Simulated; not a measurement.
Level of theory: DFT PBE, scalar-relativistic, plane waves, PAW. All cells share a 420 eV cutoff and Γ-centred k meshes spaced at most about 0.3 Å⁻¹ (about 0.25 or finer for metals, 2π included). No spin polarisation.

Each guess is relaxed in cell and atoms at zero pressure, on a coarse mesh first where it starts far from rest and then on a converged one. The steps can't lower the symmetry of the start, but it can rise. Energies are static (0 K, no zero-point motion).

Two unrelaxed guesses for Ga2SeS3:

A.

```xyz
6
Lattice="4.3044 0.0000 0.0000 -2.1522 3.7277 0.0000 0.0000 0.0000 9.0649" Properties=species:S:1:pos:R:3 pbc="T T T"
Ga    0.0000    2.4851    2.2321
Ga    0.0000    2.4851    6.8328
Se    2.1522    1.2425    0.0000
S     2.1522    1.2425    4.5324
S     0.0000    0.0000    0.0000
S     0.0000    0.0000    4.5324
```

B.

```xyz
6
Lattice="3.0261 1.7471 4.4221 -3.0261 1.7471 4.4221 0.0000 -3.4942 4.4221" Properties=species:S:1:pos:R:3 pbc="T T T"
Ga    0.0000    0.0000    8.3391
Ga    0.0000    0.0000    4.9272
Se    0.0000    0.0000    0.0000
S    -1.5130    0.8736    2.2111
S     1.5130    0.8736    2.2111
S     0.0000   -1.7471    2.2111
```

Question: Where do they end, and which end is lower?

Answer: B ends lower, by 0.32 eV/atom. A: P-6m2 at 24.2 Å³/atom → P-6m2 at 20.8 Å³/atom; B: R-3m at 23.4 Å³/atom → R-3m at 21.3 Å³/atom. Counting S atoms around Ga and Se (those within 1.25 times the shortest such distance or 1.15 times the sum of covalent radii; the shortest distance is added where it is long for a bond), the end of A has Ga 9 from 3.0 Å, Se 3 and the end of B has Ga 3, Se 6. End of A. Conventional cell: a = 4.417 Å, c = 7.371 Å. Ga is surrounded by 6 S at 3.04 Å, 3 S at 3.26 Å, 3 Se at 3.26 Å and 1 Ga at 3.30 Å; Se is surrounded by 3 S at 2.55 Å and 6 Ga at 3.26 Å; S on its first site is surrounded by 3 S at 2.55 Å and 6 Ga at 3.04 Å; 2 more sites not described. End of B. Conventional cell: a = 6.964 Å, c = 9.115 Å. Around Ga lie 3 S at 2.61 Å, 1 Ga at 2.76 Å and 1 Se at 3.18 Å; Se has 6 S at 2.52 Å and 2 Ga at 3.18 Å; S is surrounded by 2 Se at 2.52 Å and 2 Ga at 2.61 Å.

Ends held by symmetry can be saddle points. Even the lowest of the cells shown lies +0.04 eV/atom against the elements. Some structure types and database cells were kept out of the candidates from the start, so a known form may be missing.
